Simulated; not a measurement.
Input and output of a single-point calculation on a 12-atom cell of Hf3SiO8 built on the anatase structure (relaxed group Cm) (a PAW code, r2SCAN). Cell and atoms come from a relaxation with r2SCAN.

Input (YAML):
```yaml
crystal:
  lattice:
    - [5.4177639387, -1.9593191009, 0.0779501205]
    - [5.4177639387, 1.9593191009, 0.0779501205]
    - [-2.7983257662, 0.0, 7.105208144]
  atoms:
    - { symbol: Hf, position: [-0.0217389269, -0.0217389269, -0.0131800402] }
    - { symbol: Hf, position: [0.2576044478, 0.2576044478, 0.3695028199] }
    - { symbol: O, position: [0.4643308254, 0.4643308254, 0.4758664062] }
    - { symbol: O, position: [0.2206478758, 0.2206478758, 0.0917280282] }
    - { symbol: O, position: [0.052422021, 0.052422021, 0.2680872194] }
    - { symbol: O, position: [0.8035580638, 0.8035580638, 0.4125857487] }
    - { symbol: Hf, position: [0.0112465857, 0.0112465857, 0.5083968584] }
    - { symbol: Si, position: [0.2408226388, 0.2408226388, 0.8741853549] }
    - { symbol: O, position: [0.4162477127, 0.4162477127, 0.9560495482] }
    - { symbol: O, position: [0.2177046537, 0.2177046537, 0.6293029659] }
    - { symbol: O, position: [0.0634513191, 0.0634513191, 0.7901987958] }
    - { symbol: O, position: [0.7737027829, 0.7737027829, 0.8872762946] }
kpoints:
  mp_grid: { grid: [8, 8, 4] }
  band_path:
    path:
      - [0.0, 0.0, 0.0]
      - [-0.2873444405, 0.2873444405, 0.0]
      - [-0.7126555595, -0.2873444405, 0.0]
      - [-0.5, -0.5, 0.0]
      - [-0.5, -0.5, 0.5]
      - [-0.7313638521, -0.2686361479, 0.5]
      - [-0.2686361479, 0.2686361479, 0.5]
      - [0.0, 0.0, 0.5]
      - [-0.5, 0.0, 0.5]
      - [0.239583, -0.25, -0.5]
    npoints: 1
hamiltonian:
  xc: r2scan
scf:
  occupations: { method: fixed }
  n_extra_bands: 7
output:
  forces: true
  stress: true
  eigenvalues: true
```

Problem. What wall time did it need on 1 × NVIDIA H100 80GB HBM3 with 2 threads of AMD EPYC 7R13 Processor (Zen 3), on a shared host, and what peak of host memory did it reach?

Solution. About 24 s, with a peak of 1.5 GiB.

Problem. What does the program print?

Solution. What the program printed (shortened):
```
Functional definition: r2SCAN
Crystal: 12 atoms, lattice volume = 151.700 Å³
Basis set: ecut = 500 eV, 3865 PW (Γ)
Bands: 72, of which v1, the nominal top of the filled ones, is band 65 counted from 1 (64 counted from 0)
Symmetry: 2 space group operations
Space group: Cm (ITA 8)
k-points: 78 of 256 (time reversal used)
SCF iter   1: HF=-52406.918962 eV  Δρ=1.02e-2  dr2=1.37e-1
SCF iter   2: HF=-52407.167173 eV  Δρ=5.51e-3  dr2=3.55e-2
SCF iter   3: HF=-52407.165211 eV  Δρ=3.39e-3  dr2=8.94e-3
SCF iter   4: HF=-52407.165373 eV  Δρ=7.58e-4  dr2=1.03e-3
SCF iter   5: HF=-52407.165546 eV  Δρ=2.27e-4  dr2=7.28e-5
SCF iter   6: HF=-52407.164857 eV  Δρ=1.22e-4  dr2=2.24e-5
SCF iter   7: HF=-52407.164854 eV  Δρ=3.50e-5  dr2=1.77e-6
SCF iter   8: HF=-52407.164854 eV  Δρ=1.83e-5  dr2=4.78e-7
SCF iter   9: HF=-52407.164854 eV  Δρ=6.60e-6  dr2=5.92e-8
SCF 1 converged in 9 iterations: F = -52407.164854 eV  dr2 = 5.92e-8
SCF converged after 9 iterations
Free energy (F): -52407.164854 eV
Fermi energy:    10.015267 eV
--- Per-component energies (eV) ---
  E_band       = -499.286751
  E_kinetic    = 2730.389522
  E_local      = -23181.897722
  E_nonlocal   = -3340.097202
  E_hartree    = 10504.994137
  E_xc         = -1492.182898
  E_vxc        = -1780.813238
  E_paw        = -22659.181842
  E_vpaw       = 3962.749253
  E_vtau       = 100.381520
  E_ewald      = -14969.829724
  E_core_change = 0.632605
--- Forces (eV/Å), atoms counted from 1 ---
  atom   1  Hf    -0.00194      0.00000    -0.00013
  atom   2  Hf    -0.00217      0.00000      0.00341
  atom   3  O     -0.00052      0.00000    -0.00158
  atom   4  O     -0.00121      0.00000      0.00131
  atom   5  O     -0.00061      0.00000    -0.00137
  atom   6  O     -0.00029      0.00000    -0.00108
  atom   7  Hf      0.00244      0.00000      0.00078
  atom   8  Si      0.00386      0.00000    -0.00426
  atom   9  O       0.00230      0.00000      0.00061
  atom  10  O     -0.00317      0.00000      0.00014
  atom  11  O       0.00252      0.00000      0.00165
  atom  12  O     -0.00114      0.00000      0.00049
--- Stress (GPa, compression-positive) ---
        0.011999       0.000000      -0.000996
        0.000000       0.010153       0.000000
       -0.000995       0.000000       0.010418
  P = ⅓ Tr σ = 0.0109 GPa (0.109 kbar)
```
Only the leading digits can be foreseen; the rest is this run's record.

The file bands.tsv (bands near the Fermi energy, numbered from 0, rounded):
```tsv
# k_distance	band_60	band_61	band_62	band_63	band_64	band_65	band_66	band_67	band_68
# fermi_ev = 10.015267
# [0, 0, 0] at k_distance = 0.000000
# [-0.2873444405, 0.2873444405, 0] at k_distance = 0.921462
# [-0.7126555595, -0.2873444405, 0] at k_distance = 1.585846
# [-0.5, -0.5, 0] at k_distance = 2.267794
# [-0.5, -0.5, 0.5] at k_distance = 2.707502
# [-0.7313638521, -0.2686361479, 0.5] at k_distance = 3.449444
# [-0.2686361479, 0.2686361479, 0.5] at k_distance = 4.080575
# [0, 0, 0.5] at k_distance = 4.942043
# [-0.5, 0, 0.5] at k_distance = 5.801543
# [0.239583, -0.25, -0.5] at k_distance = 7.588910
# levels_relative_to = fermi_ev
0.000	-1.344	-1.305	-0.972	-0.629	-0.578	4.535	4.993	5.675	5.771
0.921	-1.671	-1.392	-1.211	-1.018	-0.070	4.721	5.172	5.692	5.813
1.586	-1.671	-1.392	-1.211	-1.018	-0.070	4.721	5.172	5.692	5.813
2.268	-1.591	-1.197	-1.105	-0.520	-0.432	4.764	5.013	5.382	6.126
2.708	-1.273	-1.163	-0.867	-0.795	-0.619	5.109	5.148	5.154	5.861
3.449	-1.378	-1.204	-0.994	-0.835	-0.005	4.747	5.304	5.685	6.095
4.081	-1.378	-1.204	-0.994	-0.835	-0.005	4.747	5.304	5.685	6.095
4.942	-1.352	-1.173	-0.946	-0.879	-0.603	5.084	5.367	5.449	5.869
5.802	-1.483	-1.271	-0.912	-0.826	-0.009	4.703	5.468	5.727	6.047
7.589	-1.403	-1.210	-0.988	-0.832	0.000	4.742	5.375	5.726	6.053
```
In order the rows are Γ, C, C₂, Y₂, M₂, D, D₂, A, L₂, (0.240, -1/4, -1/2).

With r2SCAN the valence top lies at k = (0.240, -1/4, -1/2) and the conduction bottom at Γ, 4.54 eV higher; the smallest vertical gap, at L₂, is 4.71 eV. The mean stress is close to zero (0.01 GPa).

Spin-unpolarised throughout. Whether this structure exists isn't addressed.

The runs are scalar-relativistic, without spin-orbit coupling.
